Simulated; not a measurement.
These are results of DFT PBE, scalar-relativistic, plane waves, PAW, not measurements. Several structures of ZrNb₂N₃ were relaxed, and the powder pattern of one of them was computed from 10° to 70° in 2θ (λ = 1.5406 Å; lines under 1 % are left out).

Cu Kα1 powder pattern (kinematic, no thermal factors).
| 2θ (°) | relative intensity |
| --- | --- |
| 13.09 | 2 |
| 34.60 | 100 |
| 40.00 | 28 |
| 40.26 | 59 |
| 44.02 | 1 |
| 55.72 | 2 |
| 58.05 | 36 |
| 58.25 | 19 |
| 69.19 | 12 |
| 69.55 | 28 |

Task: Which structure gives it?
A.

Space group P-6m2 (No. 187). a = 3.011 Å, b = 3.011 Å, c = 8.696 Å, α = 90.00°, β = 90.00°, γ = 120.00°
```tsv
atom	site	symmetry	x	y	z
Zr	1a	-6m2	0.0000	0.0000	0.0000
Nb	2g	3m.	0.0000	0.0000	0.3351
N	2h	3m.	0.3333	0.6667	0.1763
N	1d	-6m2	0.3333	0.6667	0.5000
```

B.

Space group P6_3/mmc (No. 194). a = 3.055 Å, b = 3.055 Å, c = 16.694 Å, α = 90.00°, β = 90.00°, γ = 120.00°
```csv
atom,site,symmetry,x,y,z
Zr,2a,-3m.,0.0000,0.0000,0.0000
Nb,4f,3m.,0.3333,0.6667,0.6641
N,2c,-6m2,0.6667,0.3333,0.7500
N,4f,3m.,0.3333,0.6667,0.0856
```

C.

Space group I4/mmm (No. 139). a = 3.165 Å, b = 3.165 Å, c = 13.514 Å, α = 90.00°, β = 90.00°, γ = 90.00°
| atom | site | symmetry | x | y | z |
| --- | --- | --- | --- | --- | --- |
| Zr | 2a | 4/mmm | 0.0000 | 0.0000 | 0.0000 |
| Nb | 4e | 4mm | 0.0000 | 0.0000 | 0.3255 |
| N | 4e | 4mm | 0.5000 | 0.5000 | 0.3355 |
| N | 2b | 4/mmm | 0.5000 | 0.5000 | 0.0000 |

D.

Space group P-3m1 (No. 164). a = 3.170 Å, b = 3.170 Å, c = 7.730 Å, α = 90.00°, β = 90.00°, γ = 120.00°
| atom | site | symmetry | x | y | z |
| --- | --- | --- | --- | --- | --- |
| Zr | 1a | -3m. | 0.0000 | 0.0000 | 0.0000 |
| Nb | 2d | 3m. | 0.6667 | 0.3333 | 0.3367 |
| N | 1b | -3m. | 0.0000 | 0.0000 | 0.5000 |
| N | 2d | 3m. | 0.6667 | 0.3333 | 0.8260 |

Result: C. Its strongest line, at 2θ = 34.60°, has d = λ/(2 sin θ) = 2.590 Å and is the (1 0 3) reflection of the conventional I4/mmm cell with a = 3.165 Å, c = 13.514 Å. The others have their strongest lines at 46.8° (A); 35.6° (B); 40.3° (D).

The cells needn't be stable.
